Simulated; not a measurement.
## Two states of NiO

```yaml
crystal:
  lattice:
    - [2.09579, 4.19158, 2.09579]
    - [2.09579, 0.00000, 2.09579]
    - [-2.09579, 0.00000, 2.09579]
  atoms:
    - { symbol: Ni, position: [0.00000, 0.00000, 0.00000] }
    - { symbol: Ni, position: [0.50000, 0.00000, 0.50000] }
    - { symbol: O, position: [0.00000, 0.50000, 0.50000] }
    - { symbol: O, position: [0.50000, 0.50000, 0.00000] }
```

Level: r2SCAN; 500 eV; 7×7×7 Γ-centred mesh; fermi-dirac occupations (width 0.1 eV); the program, fixed geometry.

State A: Ni1 up, Ni2 up (collinear spin). State B: Ni1 up, Ni2 down (collinear spin).

Q: Which state is lower, and how do they differ?

A: State A is lower by 13.5 meV an atom at zero smearing.

```json
{"state": "A", "free energy (meV/atom)": "0.0", "largest moment in a small sphere (μB)": "1.67", "net moment (μB/cell)": "4.00", "gap on mesh (eV)": "0.92", "pressure (GPa)": "-0.5", "largest force (eV/Å)": "0.00"}
{"state": "B", "free energy (meV/atom)": "13.5", "largest moment in a small sphere (μB)": "1.68", "net moment (μB/cell)": "0.00", "gap on mesh (eV)": "0.99", "pressure (GPa)": "-0.2", "largest force (eV/Å)": "0.00"}
```

Origin: a known structure type with other elements, at an estimated volume, so it need not be a known compound. Caveats: gaps of Fe, Co and Ni magnets come out low on these datasets; an odd or shifted mesh can miss the band edges, so this level's true gap may be smaller.

Of two timed runs behind this (inputs of 4 atoms), the shorter took 3.1 min of wall time and the longer 4.2 min, on one thread (processor not recorded). The program was a development build.
